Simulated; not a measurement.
# Equation of state of copper, dhcp

Level of theory: DFT, BLYP, plane waves (420 eV) with PAW, scalar-relativistic. The PAW files were generated under PBE, with cores re-solved for the functional.

The cell is scaled uniformly from the relaxed one, with fractional coordinates and shape fixed. Energies are extrapolated to zero smearing, pressures are those at the given smearing. Magnetic state: spin not included.

| V (Å³/atom) | E − E₀ (meV/atom) | P (GPa) |
| --- | --- | --- |
| 11.182 | 83.1 | 20.15 |
| 11.690 | 33.4 | 11.70 |
| 12.198 | 7.4 | 5.08 |
| 12.707 | 0.0 | -0.10 |
| 13.215 | 7.2 | -4.14 |
| 13.723 | 25.7 | -7.29 |
| 14.232 | 53.0 | -9.74 |

(1) Fit a third-order Birch-Murnaghan equation.

Results:

(1) V₀ = 12.69 Å³/atom, B₀ = 115 GPa, B₀′ = 5.2.

Run times: 7 timed runs behind this (BLYP equation of state; inputs of 4 atoms) took 3.2 to 6.1 s of wall time each (median 3.6 s), on 2 threads of Arm Neoverse V2. The hosts were shared, and the program was a development build.
